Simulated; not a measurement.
Input

```yaml
crystal:
  lattice:
    - [3.4098662044, 0.0, 0.0]
    - [-1.7049331022, 2.9530307565, 0.0]
    - [0.0, 0.0, 5.5683115117]
  atoms:
    - { symbol: Sn, position: [0.3333333333, 0.6666666667, 0.25] }
    - { symbol: Sn, position: [0.6666666667, 0.3333333333, 0.75] }
hamiltonian:
  xc: revpbe
  pseudopotentials:
    kind: paw
    paw:
      Sn: "pseudopotentials/Sn.paw"
basis:
  ecutwfc: 420
  fft_grid_basis: typed
kpoints:
  mp_grid: { grid: [11, 11, 6], shift: [0, 0, 0] }
magnetization:
  spin_polarized: false
scf:
  occupations: { method: fermi_dirac, width: 0.1 }
relax:
  max_steps: 60
  f_tol: 0.01
  cell: {}
```

Output

```
Engine: dft, x86_64-unknown-linux-gnu
Pseudopotentials: kind: paw
Pseudopotential: Sn, paw, valence charge 14, recommended cutoff 420 eV (normal) 
Functional definition: revPBE
  parameter kappa = 1.245
  parameter beta = 0.06672455060314922
  exchange = pbe_x(kappa = kappa, mu = beta*pi^2/3)
  correlation = pbe_c(beta = beta)
Crystal: 2 atoms, lattice volume = 56.070 Å³
Basis set: ecut = 420 eV, 1099 PW (Γ), exchange–correlation on 48×48×80 points (8 copies of the dense FFT grid, shifted against one another)
Bands: 18, of which v1, the nominal top of the filled ones, is band 14 counted from 1 (13 counted from 0)
Symmetry: 24 space group operations
Space group: P63/mmc (ITA 194), of the structure as read, at distance tolerance 3.8e-5 Å
k-points: 64 of 726
Non-local potential: Sn, projectors of the file, l = 0: 2, l = 1: 2, l = 2: 2, l = 3: 2
PAW form: soft (Blöchl's): semilocal exchange-correlation on the pseudo side does not see the compensation charge
PAW frozen core: Sn, regenerated for the run's functional, and the local potential with it (the file was generated under x = pbe(κ = 0.804, μ = 0.2195149727645171), c = pbe(β = 0.06672455060314922))
PAW one-centre angular grid: Sn, 590 points (default); XC on 64 Gauss nodes
Initial density: superposition of atomic densities (neutral atoms: chi_scale 0, normalization atom), corrected by the library's trained network
Initial wavefunctions: pseudopotential atomic-orbital guess
Functional: x = revpbe(κ = 1.245, μ = 0.2195149727645171), c = pbe(β = 0.06672455060314922)
SCF iter   1: F=—  HF=-12060.514246 eV  |F-HF|=—  |Δ(HF+E_count)|=         —  Δρ=2.18e-3  dr2=1.40e-3  ethr=1.77e-3  ⟨swp⟩=5.4  Hψ=5555  notcnv=0
SCF iter   2: F=—  HF=-12060.512844 eV  |F-HF|=—  |Δ(HF+E_count)|=   1.40e-3  Δρ=9.36e-4  dr2=3.24e-4  ethr=5.01e-6  ⟨swp⟩=2.0  Hψ=2514  notcnv=0
SCF iter   3: F=—  HF=-12060.512923 eV  |F-HF|=—  |Δ(HF+E_count)|=   7.90e-5  Δρ=4.13e-4  dr2=7.72e-5  ethr=1.16e-6  ⟨swp⟩=1.0  Hψ=1145  notcnv=0
SCF iter   4: F=—  HF=-12060.512939 eV  |F-HF|=—  |Δ(HF+E_count)|=   1.62e-5  Δρ=6.32e-5  dr2=2.30e-6  ethr=2.76e-7  ⟨swp⟩=2.0  Hψ=1381  notcnv=0
iter 5 did not close the SCF: its close was put off for the readings that it lacked (scf_convergence_deferred on its scf_iter line)
SCF iter   5: F=-12060.512939 eV  HF=-12060.512939 eV  |F-HF|=1.67e-8  |Δ(HF+E_count)|=   3.94e-8  Δρ=9.11e-6  dr2=5.23e-8  ethr=8.23e-9  ⟨swp⟩=2.8  Hψ=2001  notcnv=0
SCF iter   6: F=-12060.512939 eV  HF=-12060.512939 eV  |F-HF|=3.02e-10  |Δ(HF+E_count)|=   2.45e-8  Δρ=2.52e-6  dr2=4.17e-9  ethr=1.87e-10  ⟨swp⟩=2.8  Hψ=4042  notcnv=0
SCF 1 converged in 6 iterations: F = -12060.512939 eV  dr2 = 4.17e-9
...
SCF 3 converged in 3 iterations: F = -12060.516633 eV  dr2 = 1.60e-8
relax step   3: F+E_penalty+E_count = -12060.51663278 eV  Δ(F+E_penalty+E_count) = -4.632e-5 eV  max|allowed force component| = 2.220e-16 eV/Å  Δτ_max = 0.0000 Å  P = +0.001 GPa  Ω = 56.639 Å³  energy of the carried Pulay correction = -1.235e-4 eV  (3 SCF iters, dr2 threshold 2.19e-8 eV, accepted)
Initial wavefunctions: pseudopotential atomic-orbital guess (no wavefunctions were taken with the density)
iter 1 solved again at ethr=7.29e-8 eV; its pass at ethr=3.10e-3 eV (dr2=2.04e-5 eV) is discarded
SCF iter   1: F=—  HF=-12060.516763 eV  |F-HF|=—  |Δ(HF+E_count)|=         —  Δρ=1.95e-5  dr2=4.94e-8  ethr=7.29e-8  ⟨swp⟩=3.1  Hψ=8406  notcnv=0
SCF iter   2: F=—  HF=-12060.516763 eV  |F-HF|=—  |Δ(HF+E_count)|=   3.51e-7  Δρ=1.00e-5  dr2=1.47e-8  ethr=1.77e-10  ⟨swp⟩=2.1  Hψ=2040  notcnv=0
SCF iter   3: F=—  HF=-12060.516763 eV  |F-HF|=—  |Δ(HF+E_count)|=   2.43e-8  Δρ=2.51e-6  dr2=2.21e-9  ethr=5.24e-11  ⟨swp⟩=3.0  Hψ=2099  notcnv=0
SCF iter   4: F=—  HF=-12060.516763 eV  |F-HF|=—  |Δ(HF+E_count)|=   1.17e-9  Δρ=5.07e-7  dr2=1.38e-10  ethr=7.88e-12  ⟨swp⟩=2.0  Hψ=1405  notcnv=0
SCF iter   5: F=-12060.516763 eV  HF=-12060.516763 eV  |F-HF|=0.00e0  |Δ(HF+E_count)|=  2.18e-11  Δρ=8.08e-8  dr2=2.47e-12  ethr=1.00e-12  ⟨swp⟩=6.1  Hψ=5219  notcnv=0
SCF 4 converged in 5 iterations: F = -12060.516763 eV  dr2 = 2.47e-12
relax step   4: F+E_penalty+E_count = -12060.51676344 eV  Δ(F+E_penalty+E_count) = -1.307e-4 eV  max|allowed force component| = 2.035e-16 eV/Å  Δτ_max = 0.0000 Å  P = +0.000 GPa  Ω = 56.639 Å³  stress off target by 4.10e-3 GPa  SCF on the basis re-selected at this cell (its energy is not comparable with the rows above)  (5 SCF iters)
basis re-selected at this cell: Δ(F+E_penalty+E_count) = -1.307e-4 eV, ΔP = -0.001 GPa vs the last step (what re-selecting the basis moved, of the pressure what is left beyond the Pulay correction that the steps carried, after the strain that the cell walked since its last selection, with what the two solves' SCF thresholds leave and, on support functions, any second-order correction that the steps lacked; it is no measure of the basis error at this ecutwfc). This SCF's stress stands 4.10e-3 GPa from its target on what of the cell is left free (relax.cell.stress_tol is 5.00e-2 GPa) and its largest allowed force component is 2.04e-16 eV/Å (relax.f_tol is 1.00e-2 eV/Å): within both
SCF converged after 5 iterations
Free energy (F): -12060.516763 eV
Harris-Foulkes:  -12060.516763 eV  (|F-HF|=0.00e0)
Internal energy: -12060.485567 eV  (E = F + TS)
E sigma→0 (E₀):  -12060.501165 eV
Entropy (-TS):   -0.031196 eV (-15.598 meV/atom)
Fermi energy:    10.379354 eV
--- Per-component energies (eV) ---
  E_band       = -175.868864
  E_kinetic    = 370.251560
  E_local      = -1702.765988  (includes V_loc(G=0)·N_el)
  E_nonlocal   = -66.487837
  E_hartree    = 1059.626922
  E_xc         = -766.101168
  E_vxc        = -190.834008  (∫ρ·V_xc dr)
  E_paw        = -8280.897312  (= ΣΔE_a)
  E_vpaw       = -705.286494  (= ΣTr[D̂ρ^β])
  E_aug_tail   = -0.000001  (compensation charges beyond the density's cutoff)
  E_ewald      = -2674.149778
  E_core_change = 0.038035  (= ΣΔE_core)
  E_smearing   = -0.031196  (= −TS)
  E_closure    = -0.000000  (closes the sum)
  Σ components = -12060.516763   (vs F -12060.516763, Δ=0.00e0)
--- Forces (eV/Å), atoms counted from 1 ---
  atom   1  Sn     0.00000000     0.00000000    -0.00000000
  atom   2  Sn     0.00000000    -0.00000000     0.00000000
  max |Σ_I F_I| component: 9.25e-18 eV/Å
--- Stress (GPa, compression-positive) ---
        0.002052       0.000000      -0.000000
        0.000000       0.002052       0.000000
       -0.000000       0.000000      -0.004096
  P = ⅓ Tr σ = 0.0000 GPa (0.000 kbar)
--- Relaxed structure (3 steps of the walk, 3 accepted, 1 SCFs on fresh bases) ---
  F+E_penalty+E_count = -12060.51676344 eV   max|allowed force component| = 2.035e-16 eV/Å   (the final SCF, on the basis selected at the relaxed cell)
  cell:  # Å, volume = 56.6391 Å³
    - [3.4013681693287277, 3.2028380976084644e-33, -5.719353745729402e-35]
    - [-1.7006840846643638, 2.9456712422624483, -7.14369076826055e-34]
    - [-9.339704666659175e-35, -1.4009556999988765e-33, 5.652992415408136]
  atoms:
    - { symbol: Sn, position: [0.33333333333333326, 0.6666666666666665, 0.24999999999999997] }
    - { symbol: Sn, position: [0.6666666666666666, 0.33333333333333326, 0.7499999999999999] }
```

The revPBE relaxation behind this (2 atoms in its input) took 2.9 s of wall time on 2 threads of Intel Xeon 6975P-C (Granite Rapids). The host was shared with other jobs. The program was a development build.
